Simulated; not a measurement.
Two states of CsRbEu2S4

```yaml
crystal:
  lattice:
    - [3.91382, 0.24568, -0.10147]
    - [-2.07364, 1.04021, 7.94090]
    - [-0.42553, -6.99726, 0.00295]
  atoms:
    - { symbol: Eu, position: [0.22952, 0.50129, 0.73386] }
    - { symbol: Eu, position: [0.77572, 0.49104, 0.23004] }
    - { symbol: S, position: [0.34709, 0.68487, 0.09810] }
    - { symbol: S, position: [0.83978, 0.69094, 0.61649] }
    - { symbol: S, position: [0.12478, 0.30530, 0.39829] }
    - { symbol: S, position: [0.64286, 0.30170, 0.89479] }
    - { symbol: Rb, position: [0.99296, 0.99585, 0.00781] }
    - { symbol: Cs, position: [0.50518, 0.00788, 0.51081] }
```

Single point with PBE, with U_eff = 2.55 eV on Eu f (all-electron-ortho-atomic projectors). Cutoff 420 eV, PAW datasets, 5×3×3 (shifted by 0, 0, 0.5 steps) k mesh, fermi-dirac filling (width 0.1 eV). The cell carries a charge of -2 e on a uniform background.

State A: Eu1 up, Eu2 down (collinear spin). State B: Eu1 up, Eu2 up (collinear spin).

Task: Which state is lower, and how do they differ?

Result: State B is lower by 4.3 meV an atom at zero smearing. So small a gap isn't resolved on this mesh where a state is a metal.

```json
{"state": "A", "free energy (meV/atom)": "4.2", "largest moment in a small sphere (μB)": "6.65", "net moment (μB/cell)": "0.01", "gap on mesh (eV)": "0.41", "pressure (GPa)": "n/a", "largest force (eV/Å)": "2.12"}
{"state": "B", "free energy (meV/atom)": "0.0", "largest moment in a small sphere (μB)": "6.66", "net moment (μB/cell)": "13.98", "gap on mesh (eV)": "0.27", "pressure (GPa)": "n/a", "largest force (eV/Å)": "2.11"}
```

Origin: a cell with a point defect, so it need not be a known compound. Caveats: another magnetic order, which this cell may not hold, can open a gap; the k mesh is coarse if the cell is a metal; atoms or cell far from equilibrium; charged cell with a uniform background; the gap is not wide against the smearing; an odd or shifted mesh can miss the band edges, so this level's true gap may be smaller.

Time and hardware: of two timed runs behind this (inputs of 8 atoms), the shorter took 2 min of wall time and the longer 3.1 min, on one thread (processor not recorded). The program was a development build.
